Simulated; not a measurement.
The elements of this relaxed trial crystal are hidden behind letters.

```
lattice vectors (Å)
  -1.5840    1.5840    6.3704
   1.5840   -1.5840    6.3704
   1.5840    1.5840   -6.3704
fractional positions
X 0.8457 0.8457 0.0000
X 0.1543 0.1543 0.0000
Z 0.5000 0.5000 0.0000
```

Computed with DFT PBE, scalar-relativistic, plane waves, PAW. Cutoff 420 eV, Γ-centred 20×20×20 mesh (3-atom cell), Gaussian smearing of 0.10 eV, no spin polarisation.

| Quantity | Value |
| --- | --- |
| Space group | I4/mmm (No. 139) |
| Conventional cell | a = 3.168 Å, c = 12.741 Å |
| Volume per atom | 21.31 Å³ |
| Density | 3.04 g/cm³ |
| Formation energy | −0.31 eV/atom |
| Gap on the 20×20×20 mesh of the 3-atom cell | 0 eV (a metal) |

Energies are uncorrected and count from the elements' standard states at the same level.

Task: X is a d-block element of period 4 and Z is a p-block element of period 3. Which elements are they?

Result: X = Sc, Z = Al, so the formula is Sc2Al. Density times volume gives a mean mass of 3.04 × 21.31/1.6605 = 39.0 u per atom, and this set has 39.0 u. Among the elements that the hints allow, noble gases aside, only these give it. Sc has 4 Al at 2.98 Å and 8 Sc at 3.17–3.31 Å; Al has 8 Sc at 2.98 Å and 4 Al at 3.17 Å.

A structure relaxed within its symmetry needn't be a true minimum.

Wall time of the runs with 3 atoms in the input, where recorded: PBE single point (2 runs), 2.3 to 14 s each; PBE cell relaxation (2 runs), 13 s to 2.5 min each. They ran on one thread of Intel Xeon Platinum 8488C (Sapphire Rapids). This isn't a like-for-like benchmark. The hosts were shared, and the program was a development build.
